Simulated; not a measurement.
**LaPb3: a short molecular-dynamics run**

What does LaPb3 do over 60 steps of 1.5 fs at constant energy, with velocities drawn for 300 K? The cell is a distorted structure of 4 atoms, taken as it stands, without a relaxation.

Method: DFT PBE, plane waves, PAW, scalar-relativistic, no spin polarisation.

## (1) The starting structure

The cell holds 4 atoms (LaPb3): a = 5.069 Å, b = 5.081 Å, c = 5.055 Å, α = 90.30°, β = 90.12°, γ = 90.30°.

Structure file:

```xyz
4
Lattice="5.0694 -0.0132 -0.0054 -0.0132 5.0813 -0.0131 -0.0054 -0.0131 5.0549" Properties=species:S:1:pos:R:3 pbc="T T T"
La    0.1448    4.9085    4.9580
Pb    0.2326    2.8952    2.7623
Pb    2.8187    4.7716    2.5753
Pb    2.5036    2.7617    4.6625
```

## (2) Dynamics

Contents of input.yaml:

```yaml
crystal:
  lattice:
    - [5.06939, -0.013161, -0.005369]
    - [-0.013161, 5.081346, -0.013088]
    - [-0.005369, -0.013088, 5.054944]
  atoms:
    - { symbol: La, position: [0.032114, 0.9686, 0.983356] }
    - { symbol: Pb, position: [0.047949, 0.571312, 0.547994] }
    - { symbol: Pb, position: [0.559004, 0.941807, 0.512496] }
    - { symbol: Pb, position: [0.496261, 0.547154, 0.924302] }
kpoints:
  mp_grid: { grid: [3, 3, 3] }
magnetization:
  spin_polarized: false
scf:
  occupations: { method: cold, width: 0.15 }
hamiltonian:
  pseudopotentials: { kind: paw }
  xc: pbe
basis:
  ecutwfc: 420
md:
  timestep: 1.5
  n_steps: 60
  ensemble: nve
  temperature: 300.0
  initial_velocities: maxwell_boltzmann
  seed: 930132
```

Command:

```sh
dft run input.yaml --threads 2 --pin off --max-ram 2560MiB --backend cpu --events-out ev --progress --plain --runs-dir out
```

The log of the run, cut to the lines that bear on the results:

```text
Warning: md: disabling space-group detection — thermal motion breaks the input geometry's symmetry, so no spatial operation reduces the k-mesh or symmetrises the density; time reversal is kept, so that k and −k are solved as one point where they differ and the mesh holds both, and exact [...]
Warning: RAYON_NUM_THREADS=2 ignored (pool sized by the plan → 2); use --threads N
[...]
Pseudopotentials: kind: paw
Pseudopotential: La, paw, valence charge 11, recommended cutoff 420 eV (normal), La.paw
Pseudopotential: Pb, paw, valence charge 14, recommended cutoff 420 eV (normal), Pb.paw
Functional definition: PBE
[...]
Crystal: 4 atoms, lattice volume = 130.210 Å³
Basis set: ecut = 420 eV, 2527 PW (Γ), exchange–correlation on 72×72×72 points (8 copies of the dense FFT grid, shifted against one another)
Bands: 32, of which v1, the nominal top of the filled ones, is band 27 counted from 1 (26 counted from 0)
Symmetry: 1 space group operations
k-points: 14 of 27 (time reversal used)
[...]
SCF iter   1: F=—  HF=-41969.686618 eV  |F-HF|=—  |Δ(HF+E_count)|=         —  Δρ=3.35e-3  dr2=2.50e-2  ethr=1.77e-3  ⟨swp⟩=5.6  Hψ=1792  notcnv=0
[...]
md step     0: t =     0.00 fs  T =   300.0 K  F+E_penalty+E_count = -41969.68490045 eV  E_kin = 0.116334 eV  conserved = -41969.56856645 eV  (9 SCF iters)
[...]
md step     3: t =     4.50 fs  T =   275.4 K  F+E_penalty+E_count = -41969.67536384 eV  E_kin = 0.106803 eV  conserved = -41969.56856120 eV  (6 SCF iters)
[...]
md step     6: t =     9.00 fs  T =   326.4 K  F+E_penalty+E_count = -41969.69515381 eV  E_kin = 0.126583 eV  conserved = -41969.56857090 eV  (2 SCF iters)
[...]
md step     9: t =    13.50 fs  T =   449.5 K  F+E_penalty+E_count = -41969.74289329 eV  E_kin = 0.174299 eV  conserved = -41969.56859387 eV  (2 SCF iters)
[...]
md step    12: t =    18.00 fs  T =   636.1 K  F+E_penalty+E_count = -41969.81530774 eV  E_kin = 0.246681 eV  conserved = -41969.56862692 eV  (2 SCF iters)
md step    13: t =    19.50 fs  T =   710.5 K  F+E_penalty+E_count = -41969.84414051 eV  E_kin = 0.275501 eV  conserved = -41969.56863946 eV  (2 SCF iters)
```

## (3) The output, continued

The log, continued, cut to the lines that bear on the results:

```text
md step    14: t =    21.00 fs  T =   790.0 K  F+E_penalty+E_count = -41969.87499140 eV  E_kin = 0.306339 eV  conserved = -41969.56865249 eV  (2 SCF iters)
[...]
md step    25: t =    37.50 fs  T =  1847.7 K  F+E_penalty+E_count = -41970.28528300 eV  E_kin = 0.716495 eV  conserved = -41969.56878812 eV  (3 SCF iters)
[...]
md step    36: t =    54.00 fs  T =  2795.0 K  F+E_penalty+E_count = -41970.65269611 eV  E_kin = 1.083863 eV  conserved = -41969.56883312 eV  (2 SCF iters)
[...]
md step    47: t =    70.50 fs  T =  3334.3 K  F+E_penalty+E_count = -41970.86175791 eV  E_kin = 1.292958 eV  conserved = -41969.56880013 eV  (3 SCF iters)
[...]
md step    58: t =    87.00 fs  T =  3493.3 K  F+E_penalty+E_count = -41970.92341928 eV  E_kin = 1.354623 eV  conserved = -41969.56879613 eV  (2 SCF iters)
[...]
NSCF: frozen V_eff on 14 k-points
[...]
SCF converged after 7 iterations
Stability not checked: this state was not tested for a lower state beside it, because cold or Methfessel-Paxton smearing, or corrected tetrahedra, fill the levels in a way that the test cannot read (fill_not_monotonic; see scf.lower_state_search)
Free energy (F): -41970.919415 eV
[...]
E sigma→0 (E₀):  -41970.908485 eV
Entropy (-TS):   -0.032789 eV (-8.197 meV/atom)
Fermi energy:    10.922050 eV
[...]
--- Forces (eV/Å), atoms counted from 1 ---
  atom   1  La     0.41627725    -0.07947709    -0.47420875
  atom   2  Pb    -0.18054154     0.03792315     0.27244652
  atom   3  Pb    -0.30363223     0.23003093     0.23998514
  atom   4  Pb     0.06789465    -0.18847200    -0.03821766
[...]
--- Band table (eV; the first three rows and the last of 14) ---
[...]
--- MD trajectory: 60 steps, t = 0.0 → 90.0 fs ---
  final state: T = 3483.0 K   F+E_penalty+E_count = -41970.91941501 eV   E_kin = 1.350621 eV
  conserved energy: peak-to-peak 2.730e-4 eV (6.824e-5 eV/atom) over 90.0 fs
```

Run time: 91 s. Hardware: 2 threads of Arm Neoverse V2, shared host; peak memory 0.41 GiB.

## (4) Frames and traces

The trajectory, every 5 steps (energies from step 0); msd is the mean square displacement from the start, the centre of mass held:

```
time (fs)  T (K)  potential energy change (meV/atom)  total energy change (meV/atom)  msd Pb (Å²)  msd La (Å²)
      0.0    300                                 0.0                            0.00        0.000        0.000
      7.5    301                                -0.1                            0.00        0.000        0.000
     15.0    505                               -19.9                           -0.01        0.001        0.001
     22.5    874                               -55.7                           -0.02        0.002        0.001
     30.0   1345                              -101.3                           -0.04        0.005        0.003
     37.5   1848                              -150.1                           -0.06        0.009        0.006
     45.0   2322                              -196.1                           -0.06        0.017        0.011
     52.5   2725                              -235.2                           -0.07        0.028        0.020
     60.0   3039                              -265.6                           -0.06        0.042        0.032
     67.5   3266                              -287.6                           -0.06        0.061        0.049
     75.0   3414                              -302.0                           -0.06        0.083        0.069
     82.5   3487                              -309.0                           -0.06        0.110        0.093
     90.0   3483                              -308.6                           -0.06        0.141        0.120
```

time (fs), T (K) and a bar:
```
      0.0        300 
      4.5        275 
      7.5        301 
     12.0        401 #
     15.0        505 ##
     19.5        710 ####
     24.0        962 ######
     27.0       1149 ########
     31.5       1445 ###########
     34.5       1647 #############
     39.0       1946 ################
     43.5       2231 ##################
     46.5       2409 ####################
     51.0       2651 ######################
     55.5       2861 ########################
     58.5       2983 #########################
     63.0       3139 ###########################
     66.0       3227 ############################
     70.5       3334 #############################
     75.0       3414 #############################
     78.0       3452 ##############################
     82.5       3487 ##############################
     85.5       3494 ##############################
     90.0       3483 ##############################
```

## (5) Snapshots as a file

Extended XYZ, with forces in eV/Å:

```xyz
4
Lattice="5.069 -0.013 -0.005 -0.013 5.081 -0.013 -0.005 -0.013 5.055" Properties=species:S:1:pos:R:3:forces:R:3 pbc="T T T" time_fs=12.0 T=401 dE=-0.0391
La    0.127    4.901    4.950   -0.184    1.969    1.521
Pb    0.248    2.885    2.747   -0.571   -2.057   -2.095
Pb    2.816    4.774    2.576   -0.251    1.765   -1.211
Pb    2.503    2.775    4.682    1.006   -1.676    1.785
4
Lattice="5.069 -0.013 -0.005 -0.013 5.081 -0.013 -0.005 -0.013 5.055" Properties=species:S:1:pos:R:3:forces:R:3 pbc="T T T" time_fs=22.5 T=874 dE=-0.2227
La    0.109    4.910    4.956   -0.123    1.759    1.294
Pb    0.259    2.865    2.722   -0.542   -1.816   -1.794
Pb    2.812    4.786    2.570   -0.241    1.596   -1.080
Pb    2.508    2.777    4.709    0.906   -1.540    1.580
4
Lattice="5.069 -0.013 -0.005 -0.013 5.081 -0.013 -0.005 -0.013 5.055" Properties=species:S:1:pos:R:3:forces:R:3 pbc="T T T" time_fs=33.0 T=1546 dE=-0.4834
La    0.091    4.932    4.971   -0.032    1.434    0.971
Pb    0.267    2.835    2.688   -0.481   -1.469   -1.370
Pb    2.806    4.805    2.559   -0.238    1.345   -0.878
Pb    2.518    2.772    4.745    0.751   -1.310    1.277
4
Lattice="5.069 -0.013 -0.005 -0.013 5.081 -0.013 -0.005 -0.013 5.055" Properties=species:S:1:pos:R:3:forces:R:3 pbc="T T T" time_fs=45.0 T=2322 dE=-0.7842
La    0.070    4.971    4.998    0.092    1.012    0.572
Pb    0.272    2.792    2.640   -0.397   -1.038   -0.863
Pb    2.799    4.837    2.541   -0.241    1.022   -0.603
Pb    2.534    2.757    4.793    0.546   -0.996    0.894
4
Lattice="5.069 -0.013 -0.005 -0.013 5.081 -0.013 -0.005 -0.013 5.055" Properties=species:S:1:pos:R:3:forces:R:3 pbc="T T T" time_fs=57.0 T=2924 dE=-1.0178
La    0.050    5.021    5.030    0.214    0.626    0.211
Pb    0.276    2.742    2.587   -0.313   -0.658   -0.437
Pb    2.790    4.874    2.518   -0.253    0.730   -0.321
Pb    2.553    2.736    4.847    0.351   -0.698    0.547
4
Lattice="5.069 -0.013 -0.005 -0.013 5.081 -0.013 -0.005 -0.013 5.055" Properties=species:S:1:pos:R:3:forces:R:3 pbc="T T T" time_fs=67.5 T=3266 dE=-1.1502
La    0.034    5.069    5.060    0.300    0.401   -0.038
Pb    0.277    2.695    2.537   -0.253   -0.438   -0.169
Pb    2.780    4.912    2.497   -0.263    0.530   -0.104
Pb    2.573    2.714    4.897    0.216   -0.493    0.311
4
Lattice="5.069 -0.013 -0.005 -0.013 5.081 -0.013 -0.005 -0.013 5.055" Properties=species:S:1:pos:R:3:forces:R:3 pbc="T T T" time_fs=78.0 T=3452 dE=-1.2227
La    0.020    5.121    5.090    0.363    0.207   -0.256
Pb    0.276    2.645    2.487   -0.213   -0.238    0.054
Pb    2.769    4.952    2.475   -0.279    0.372    0.076
Pb    2.593    2.689    4.949    0.129   -0.341    0.126
4
Lattice="5.069 -0.013 -0.005 -0.013 5.081 -0.013 -0.005 -0.013 5.055" Properties=species:S:1:pos:R:3:forces:R:3 pbc="T T T" time_fs=90.0 T=3483 dE=-1.2345
La    0.008    5.181    5.122    0.416   -0.079   -0.474
Pb    0.275    2.587    2.430   -0.181    0.038    0.272
Pb    2.755    5.000    2.450   -0.304    0.230    0.240
Pb    2.617    2.659    5.010    0.068   -0.188   -0.038
```

## (6) What came out

| quantity | value |
| --- | --- |
| length | 60 steps of 1.5 fs |
| temperature, first and last step | 300 and 3483 K |
| temperature, second half | mean 3137 K, from 2322 to 3494 K |
| potential energy, second half | -275 meV/atom from the start |
| largest change of the total energy | 0.07 meV/atom |
| mean square displacement, second half | Pb 0.067, La 0.055 Å² |

In words: The temperature starts at 300 K and averages 3137 K in the second half, where it ranges from 2322 to 3494 K; the start was no minimum (force components up to 2.2 eV/Å), and the potential energy that it sheds (275 meV/atom) turns into motion. The total energy strays from its start by at most 0.07 meV/atom, under 0.1 % of the mean kinetic energy, so a step of 1.5 fs is short enough over this time. No atom gets farther than 0.45 Å from its start, with the drift of the whole removed, against a typical distance of 2.9 Å between sites at the start. A run of 90 fs with 4 atoms shows the motion but fixes no equilibrium value.
